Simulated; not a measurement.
Below is a relaxed structure of TbBr3. The cell was found from a structure generator's guess, not taken from experiment.

Theory: DFT PBE, scalar-relativistic, plane waves, PAW, and for the lanthanide a 4f-in-core norm-conserving potential. Cutoff 690 eV, Γ-centred mesh, Gaussian smearing, no spin polarisation.

```xyz
4
Lattice="3.8113 0.0000 0.0000 0.0000 3.8113 0.0000 0.0000 0.0000 7.0772" Properties=species:S:1:pos:R:3 pbc="T T T"
Tb    0.0000    0.0000    0.0000
Br    1.9057    1.9057    5.5222
Br    0.0000    0.0000    3.5386
Br    1.9057    1.9057    1.5550
```

Energies over the elements count from the elements' standard structures at the same level, with no fitted energy shifts. The references include crystalline Br.

Question: What space group does it have?

Answer: P4/mmm (No. 123). Conventional cell: a = 3.811 Å, c = 7.077 Å. Tb has 8 Br at 3.11 Å, 2 Br at 3.54 Å and 4 Tb at 3.81 Å; around Br on a site of symmetry 4mm lie 1 Br at 3.11 Å, 4 Tb at 3.11 Å, 4 Br at 3.35 Å and 5 Br at 3.81–3.97 Å; around Br on a site of symmetry 4/mmm lie 8 Br at 3.35 Å, 2 Tb at 3.54 Å and 4 Br at 3.81 Å.

Question: How far does it lie from the elements in energy?

Answer: −1.20 eV/atom.

Question: Is it a metal?

Answer: Yes, bands cross the Fermi level on the 12×12×8 mesh.

The last run used a 12×12×8 mesh (in the run's order of axes) for its 4-atom cell and Gaussian smearing of 0.10 eV. The reference form of Br is held partly by dispersion forces, which this level lacks. Symmetry constrained the relaxation, so the result can be a saddle point. Another cell of TbBr3 relaxed alike, in I4/mmm, lies 67 meV/atom lower, so this cell isn't the stable form at this level.

The lanthanide is trivalent by construction, without f bands, f moments or other valences. The reference runs of the other elements, and any phases without the lanthanide, used 420 eV, which shifts energies against them by under 10 meV/atom. The lanthanide's reference is the lowest of its hcp, dhcp and fcc cells.

Wall-clock times with 4 atoms in the input, where recorded: PBE single point, 16 s; PBE cell relaxation (4 runs), 2.1 to 9.7 min each. They ran on one thread of Arm Neoverse N1. Launch command: `dft run input.yaml --threads 1 --pin off --max-ram 2560MiB --backend cpu --events-out ev --progress --plain --runs-dir out`. Each time covers all that its run computed. The hosts were shared, and the program was a development build.
